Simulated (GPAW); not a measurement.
# CoP (Fm-3m) in GPAW: reference runs

Reference runs on CoP: the cell as given.

Program: GPAW 26.7.0. These are calculated values, not measurements. Logs are shortened: lines on timing, memory, paths and dates and some standing lists are left out, and cuts for length are marked. The log counts tension as positive stress, the text compression.

## Step 1: Starting point

The structure is cubic, space group Fm-3m (No. 225). The conventional cell has a = 4.622 Å, b = 4.622 Å, c = 4.622 Å, α = 90.00°, β = 90.00°, γ = 90.00°. Around Co (site symmetry m-3m) lie 6 P at 2.31 Å. Around P (site symmetry m-3m) lie 6 Co at 2.31 Å.

The cell was built by a generator and needn't be a form met in nature.

## Step 2: Single point, PBE, collinear spin, ferromagnetic start

run.py reads:

```python
from ase import Atoms
from ase.dft.bandgap import bandgap
from ase.io import write
from ase.units import Bohr, GPa
from gpaw import GPAW, PW
from gpaw.elf import elf_from_dft_calculation

atoms = Atoms(['Co', 'P'],
              cell=[[0.0, 2.31079, 2.31079],
                    [2.31079, 0.0, 2.31079],
                    [2.31079, 2.31079, 0.0]],
              scaled_positions=[[0.5, 0.5, 0.5],
                                [0.0, 0.0, 0.0]],
              pbc=True)
atoms.set_initial_magnetic_moments([2.0, 0.0])

calc = GPAW(mode=PW(600),
            xc='PBE',
            kpts={'size': (10, 10, 10), 'gamma': True},
            occupations={'name': 'fermi-dirac', 'width': 0.05},
            nbands=17,
            convergence={'density': 1e-05, 'energy': 1e-05},
            maxiter=150,
            txt='gpaw.txt')
atoms.calc = calc
energy = atoms.get_potential_energy()
forces = atoms.get_forces()
stress = atoms.get_stress()
calc.write('gs.gpw')
write('result.traj', atoms)
print(f'Energy: {energy:.6f} eV')
print('Forces (eV/A):')
print(forces.round(4))
print('Stress (GPa):', (stress / GPa).round(3))
print('Moments:', calc.get_magnetic_moments().round(3))
print('Fermi level:', round(calc.get_fermi_level(), 4), 'eV')
print(f'Gap: {bandgap(calc)[0]:.4f} eV, direct: {bandgap(calc, direct=True)[0]:.4f} eV')

# fields on the real-space grid
write('density.cube', atoms, data=calc.get_pseudo_density() * Bohr**3)
write('potential.cube', atoms, data=calc.get_electrostatic_potential())
write('spin.cube', atoms, data=(calc.get_pseudo_density(spin=0) - calc.get_pseudo_density(spin=1)) * Bohr**3)
write('elf.cube', atoms, data=elf_from_dft_calculation(calc).data)
```

Potentials or basis: GPAW PAW data sets (gpaw-data 1.2.1), pw.

Launch:

```bash
$ OMP_NUM_THREADS=1 python run.py
```

gpaw.txt:

```text
__  _  _
 | _ |_)|_||  |
 |__||  | ||/\| - 26.7.0

Input parameters:
  mode=PW(ecut=600.0),
  convergence={'density': 1e-05, 'energy': 1e-05},
  kpts=MonkhorstPack(size=(10, 10, 10), gamma=True),
  maxiter=150,
  nbands=17,
  occupations=Occupations(name='fermi-dirac', width=0.05),
  xc=XC(name='PBE')

Diagonalizing LCAO Hamiltonian
Converting LCAO to pw mode

               Co

       P

Atoms  # Å, Bohr magnetons
|   | symbol |        x |        y |        z |    initial magnetic moments |
|---|--------|----------|----------|----------|-----------------------------|
| 0 |     Co | 2.310790 | 2.310790 | 2.310790 | ( 0.0000,  0.0000,  2.0000) |
| 1 |      P | 0.000000 | 0.000000 | 0.000000 | ( 0.0000,  0.0000,  0.0000) |

Unit cell  # Å
| periodic |        x |        y |        z |  lengths |    angles |
|----------|----------|----------|----------|----------|-----------|
|      yes | 0.000000 | 2.310790 | 2.310790 | 3.267951 | 60.000000 |
|      yes | 2.310790 | 0.000000 | 2.310790 | 3.267951 | 60.000000 |
|      yes | 2.310790 | 2.310790 | 0.000000 | 3.267951 | 60.000000 |

Number of symmetries: 48
Symmetry operations  # r_c * U_cc + t_c -> r_c
|    | kind |            matrix            |
|----|------|------------------------------|
|  0 |  σ   |  1, 0, 0,  1, 0,-1,  1,-1, 0 |
|  1 |  C2  |  1, 0, 0,  1,-1, 0,  1, 0,-1 |
|  2 |  E   |  1, 0, 0,  0, 1, 0,  0, 0, 1 |
|  3 |  σ   |  1, 0, 0,  0, 0, 1,  0, 1, 0 |
|  4 |  C4  |  1, 0,-1,  1, 0, 0,  1,-1, 0 |
|  5 |  S6  |  1, 0,-1,  1,-1, 0,  1, 0, 0 |
|  6 |  σ   |  1, 0,-1,  0, 1,-1,  0, 0,-1 |
|  7 |  C3  |  1, 0,-1,  0, 0,-1,  0, 1,-1 |
|  8 |  S6  |  1,-1, 0,  1, 0, 0,  1, 0,-1 |
|  9 |  C4  |  1,-1, 0,  1, 0,-1,  1, 0, 0 |
| 10 |  C3  |  1,-1, 0,  0,-1, 1,  0,-1, 0 |
| 11 |  σ   |  1,-1, 0,  0,-1, 0,  0,-1, 1 |
| 12 |  σ   |  0, 1, 0,  1, 0, 0,  0, 0, 1 |
| 13 |  C4  |  0, 1, 0,  0, 1,-1, -1, 1, 0 |
| 14 |  C3  |  0, 1, 0,  0, 0, 1,  1, 0, 0 |
| 15 |  S6  |  0, 1, 0, -1, 1, 0,  0, 1,-1 |
| 16 |  C2  |  0, 1,-1,  1, 0,-1,  0, 0,-1 |
| 17 |  σ   |  0, 1,-1,  0, 1, 0, -1, 1, 0 |
| 18 |  S4  |  0, 1,-1,  0, 0,-1,  1, 0,-1 |
| 19 |  C4  |  0, 1,-1, -1, 1, 0,  0, 1, 0 |
| 20 |  C3  |  0, 0, 1,  1, 0, 0,  0, 1, 0 |
| 21 |  σ   |  0, 0, 1,  0, 1, 0,  1, 0, 0 |
| 22 |  S6  |  0, 0, 1,  0,-1, 1, -1, 0, 1 |
| 23 |  C4  |  0, 0, 1, -1, 0, 1,  0,-1, 1 |
| 24 |  S4  |  0, 0,-1,  1, 0,-1,  0, 1,-1 |
| 25 |  C3  |  0, 0,-1,  0, 1,-1,  1, 0,-1 |
| 26 |  C2  |  0, 0,-1,  0,-1, 0, -1, 0, 0 |
| 27 |  S6  |  0, 0,-1, -1, 0, 0,  0,-1, 0 |
| 28 |  S4  |  0,-1, 1,  1,-1, 0,  0,-1, 0 |
| 29 |  C4  |  0,-1, 1,  0, 0, 1, -1, 0, 1 |
| 30 |  C2  |  0,-1, 1,  0,-1, 0,  1,-1, 0 |
| 31 |  σ   |  0,-1, 1, -1, 0, 1,  0, 0, 1 |
| 32 |  C3  |  0,-1, 0,  1,-1, 0,  0,-1, 1 |
| 33 |  S6  |  0,-1, 0,  0, 0,-1, -1, 0, 0 |
| 34 |  S4  |  0,-1, 0,  0,-1, 1,  1,-1, 0 |
| 35 |  C2  |  0,-1, 0, -1, 0, 0,  0, 0,-1 |
| 36 |  C2  | -1, 1, 0,  0, 1, 0,  0, 1,-1 |
| 37 |  S6  | -1, 1, 0,  0, 1,-1,  0, 1, 0 |
| 38 |  S4  | -1, 1, 0, -1, 0, 1, -1, 0, 0 |
| 39 |  C3  | -1, 1, 0, -1, 0, 0, -1, 0, 1 |
| 40 |  S6  | -1, 0, 1,  0, 0, 1,  0,-1, 1 |
| 41 |  C2  | -1, 0, 1,  0,-1, 1,  0, 0, 1 |
| 42 |  C3  | -1, 0, 1, -1, 1, 0, -1, 0, 0 |
| 43 |  S4  | -1, 0, 1, -1, 0, 0, -1, 1, 0 |
| 44 |  C2  | -1, 0, 0,  0, 0,-1,  0,-1, 0 |
| 45 |  i   | -1, 0, 0,  0,-1, 0,  0, 0,-1 |
| 46 |  σ   | -1, 0, 0, -1, 1, 0, -1, 0, 1 |
| 47 |  C2  | -1, 0, 0, -1, 0, 1, -1, 1, 0 |

BZ-sampling:
  Number of BZ points: 1000
  Number of IBZ points: 47

  Monkhorst-Pack size: [10, 10, 10]
  Monkhorst-Pack shift: [0.05, 0.05, 0.05]

K-points  # in reciprocal-cell coordinates
|     |                                coordinates |     weight |
|-----|--------------------------------------------|------------|
|   0 | (  0.00000000,   0.00000000,   0.00000000) | 0.00100000 |
|   1 | (  0.10000000,   0.10000000,   0.00000000) | 0.00600000 |
|   2 | (  0.10000000,   0.10000000,   0.10000000) | 0.00800000 |
|   3 | (  0.20000000,   0.10000000,   0.10000000) | 0.01200000 |
|   4 | (  0.20000000,   0.20000000,   0.00000000) | 0.00600000 |
|   5 | (  0.20000000,   0.20000000,   0.10000000) | 0.02400000 |
|   6 | (  0.20000000,   0.20000000,   0.20000000) | 0.00800000 |
|   7 | (  0.30000000,   0.20000000,   0.10000000) | 0.02400000 |
|   8 | (  0.30000000,   0.20000000,   0.20000000) | 0.02400000 |
|   9 | (  0.30000000,   0.30000000,   0.00000000) | 0.00600000 |
| ... |                                            |            |
|  46 | (  0.50000000,   0.50000000,   0.50000000) | 0.00400000 |

Plane wave coefficients: 869
Cutoff: 600.0 eV

Spin-components: 2 (collinear spins)
Bands:           17
Projectors:      11
Spin-degeneracy: 1
Datatype:        complex128

Parallelization:
  kpt:    1
  domain: 1
  band:   1

Density:
  Valence electrons: 14.0
  Components: 2
  Grid points: [20 20 20]
  Charge: 0.0  # |e|

Potential:
  Grid points: [20 20 20]

species:
  Co:
    name:    Cobalt
    Z:       27.0
    valence: 9
    core:    18
    charge:  0.0  # [|e|]
    compensation charges:
      type: gauss
      rc: 0.32  # [Å]
      lmax: 2
    cutoffs:
      filter: 1.87  # [Å]
      core: 2.55  # [Å]
    projectors
    | kind |    occ | energy [eV] | rcut [Å] |
    |------|--------|-------------|----------|
    |   4s |  2.000 |      -5.469 |    1.005 |
    |   4p |  0.000 |      -1.277 |    1.058 |
    |   3d |  7.000 |      -8.205 |    1.005 |
    |    s |        |      21.742 |    1.005 |
    |    p |        |      25.934 |    1.058 |
    |    d |        |      19.007 |    1.005 |

    Using partial waves for Co as LCAO basis

  P:
    name:    Phosphorus
    Z:       15.0
    valence: 5
    core:    10
    charge:  0.0  # [|e|]
    compensation charges:
      type: gauss
      rc: 0.30  # [Å]
      lmax: 2
    cutoffs:
      filter: 1.69  # [Å]
      core: 1.81  # [Å]
    projectors
    | kind |    occ | energy [eV] | rcut [Å] |
    |------|--------|-------------|----------|
    |   3s |  2.000 |     -13.968 |    0.953 |
    |   3p |  3.000 |      -5.506 |    0.953 |
    |    s |        |      13.244 |    0.953 |
    |    p |        |      21.705 |    0.953 |
    |    d |        |       0.000 |    0.953 |

    Using partial waves for P as LCAO basis

Reference energy: -47205.623564  # eV

eigensolver:
  PPCG
  Converge bands: occupied
  niter=2

density mixing:
  MSR1-Mixer
  Pratt-step length: 0.05
  Maximum mixing coefficient: 0.75
  Old densities: 10
  SVD Regularization: 0.005
  Good broyden scale: 1.0
  Trust region scale: 1.0
  Backstep threshold: 4.0
  History deletion threshold: 6.0
  Fourier metric: weight=20.0, sigma=0.015

occupation numbers:
  Fermi-Dirac:
    width: 0.0500  # eV

poisson solver:
  ecut: 4800.0  # eV

xc functional:
  name: PBE with 2 nearest neighbor stencil

convergence criteria:
- Maximum integral of absolute [dens]ity change: 1e-05 electrons / valence electron
- Maximum [total energy] change in last 3 cyles: 1e-05 eV / valence electron
- Maximum integral of absolute [eigenst]ate change: 4e-08 eV^2 / valence electron
maximum number of iterations: 150

SCF iterations
|iter     | |      energy | eigst |  dens |  magmom |
|---------|-|-------------|-------|-------|---------|
|iter:   1| |  -13.612175 | +0.48 |       |  +2.0026|
|iter:   2| |  -13.493252 | -1.69 | -0.82 |  +1.9478|
|iter:   3| |  -13.493962 | -2.63 | -0.93 |  +1.7124|
|iter:   4| |  -13.602735 | -2.64 | -1.11 |  +1.1986|
|iter:   5| |  -13.673802 | -2.79 | -1.47 |  +0.6303|
|iter:   6| |  -13.711056 | -2.89 | -1.61 |  +0.0725|
|iter:   7| |  -13.709187 | -2.95 | -1.66 |  -0.3183|
|iter:   8| |  -13.717349 | -3.46 | -1.88 |  -0.0207|
|iter:   9| |  -13.717167 | -4.90 | -2.51 |  +0.0231|
|iter:  10| |  -13.717161 | -5.31 | -2.77 |  +0.0020|
|iter:  11| |  -13.717164c| -7.04 | -3.81 |  +0.0010|
|iter:  12| |  -13.717164c| -7.69c| -4.13 |  +0.0010|
|iter:  13| |  -13.717165c| -8.33c| -4.37 |  +0.0005|
|iter:  14| |  -13.717165c| -7.65c| -4.61 |  +0.0001|
|iter:  15| |  -13.717165c| -8.60c| -5.42c|  +0.0000|

Converged in 15 steps
Energy contributions relative to reference atoms: (reference = -47205.623564)

Energy contributions:
  Kinetic:          18.591087
  Coulomb:         -14.877840
  Zero:             -0.078632
  External:          0.000000
  Xc:              -17.344223
  Entropy:          -0.015114
  Spinorbit:         0.000000
  ----------------------------
  Free energy:     -13.724722
  Extrapolated:    -13.717165

dipole moment: (-12.480720, -12.480720, -12.480720)  # |e|*Ang

Total magnetic moment: (0.000000, 0.000000, 0.000032)

Local magnetic moments
|        x |        y |         z |
|----------|----------|-----------|
| 0.000000 | 0.000000 |  0.000022 |  # Co   0
| 0.000000 | 0.000000 | -0.000006 |  # P    1

Fermi level: 10.271
Eigenvalues  # (at kpt = [0.000, 0.000, 0.000])
| band index |      eig [eV] | occ [0-1] |      eig [eV] | occ [0-1] |
|------------|---------------|-----------|---------------|-----------|
|          0 |        -3.975 |     1.000 |        -3.975 |     1.000 |
|          1 |         8.250 |     1.000 |         8.250 |     1.000 |
|          2 |         8.250 |     1.000 |         8.250 |     1.000 |
|          3 |         8.250 |     1.000 |         8.250 |     1.000 |
|          4 |         8.310 |     1.000 |         8.310 |     1.000 |
|          5 |         8.310 |     1.000 |         8.310 |     1.000 |
|          6 |        11.798 |     0.000 |        11.798 |     0.000 |
|          7 |        11.798 |     0.000 |        11.798 |     0.000 |
|          8 |        11.798 |     0.000 |        11.798 |     0.000 |
|          9 |        19.965 |     0.000 |        19.965 |     0.000 |
|         10 |        20.742 |     0.000 |        20.742 |     0.000 |
|         11 |        20.742 |     0.000 |        20.742 |     0.000 |
|         12 |        20.742 |     0.000 |        20.742 |     0.000 |
|         13 |        22.749 |     0.000 |        22.749 |     0.000 |
|        ... |               |           |               |           |
|         16 |        26.913 |     0.000 |        26.913 |     0.000 |

No gap
No difference between direct/indirect transitions

Forces  # eV/Ang
|       x |        y |        z |
|---------|----------|----------|
| 0.00000 | -0.00000 | -0.00000 |  # Co   0
| 0.00000 |  0.00000 |  0.00000 |  # P    1

Stress tensor  # eV/Ang^3
|         x |         y |         z |
|-----------|-----------|-----------|
| -0.003313 |  0.000000 | -0.000000 |
|  0.000000 | -0.003313 |  0.000000 |
| -0.000000 |  0.000000 | -0.003313 |

# Writing to gs.gpw (mode='')
```

Run time: 38 s. Hardware: 1 thread of Arm Neoverse V1, shared host; peak memory 0.16 GiB.

Results:

* Free energy: -13.7247 eV
* Pressure: 0.5 GPa
* Band gap on the k mesh: none (metal or under the smearing width)
* Net moment: 0.00 μB per cell

Caveat: the starting moments collapsed, and a magnetic state may lie lower.
